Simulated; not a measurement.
Theory: DFT PBE, scalar-relativistic, plane waves, PAW. All cells share a 420 eV cutoff and Γ-centred k meshes spaced about 0.3 Å⁻¹ or finer (0.25 for metals, 2π included). These runs have no spin polarisation.

These are static total energies at zero pressure.

Compare these two cells of Ti2TeS, each relaxed at this level.

A.

Space group P6_3/mmc (No. 194). a = 3.455 Å, b = 3.455 Å, c = 14.073 Å, α = 90.00°, β = 90.00°, γ = 120.00°
```
atom  site  symmetry       x       y       z
  Ti    4f       3m. 0.6667  0.3333  0.6439
  Te    2a      -3m. 0.0000  0.0000  0.5000
   S    2b      -6m2  0.0000  0.0000  0.7500
```

B.

Space group P-6m2 (No. 187). a = 3.446 Å, b = 3.446 Å, c = 6.970 Å, α = 90.00°, β = 90.00°, γ = 120.00°
```csv
atom,site,symmetry,x,y,z
Ti,2i,3m.,0.6667,0.3333,0.7188
Te,1a,-6m2,0.0000,0.0000,0.0000
S,1d,-6m2,0.3333,0.6667,0.5000
```

Problem. Which form is favoured at zero pressure, and by what margin per atom?

Solution. B is lower, by 55 meV/atom. A has space group P6_3/mmc (No. 194), 18.2 Å³/atom and no gap on its mesh; B has space group P-6m2 (No. 187), 17.9 Å³/atom and no gap. In A, Ti has 3 S at 2.49 Å, 3 Te at 2.84 Å and 1 Ti at 2.99 Å; Te has 6 Ti at 2.84 Å, 6 Te at 3.45 Å and 2 S at 3.52 Å; around S lie 6 Ti at 2.49 Å, 6 S at 3.45 Å and 2 Te at 3.52 Å. In B, around Ti lie 3 S at 2.51 Å, 3 Te at 2.79 Å and 1 Ti at 3.05 Å; Te has 6 Ti at 2.79 Å; S is surrounded by 6 Ti at 2.51 Å. Both come from trial cells of a structure search, whose lowest cell (Pnma, 18.2 Å³/atom) lies 41 meV/atom below the lower of the two.

Spin–orbit coupling, which can matter for Te, is left out. Trial moments fell under 0.15 μB along the way in P6_3/mmc and P-6m2; another start might hold them. With atoms moved at random, B came back. A had no clear such test and can be a saddle point. Some types were kept out of the candidates beforehand, so the set may lack a known form.

Run times: 5 of the runs behind this (PBE cell relaxation; inputs of 4 to 16 atoms) needed 20 to 84 s of wall time each (median 38 s), on 1 to 4 threads of Intel Xeon 6975P-C (Granite Rapids). Launch command of the longest: `dft run input.yaml --threads 4 --pin off --max-ram 10240MiB --backend cpu --events-out ev --progress --plain --runs-dir out`. The hosts were shared, so the times are rough. The program was a development build.
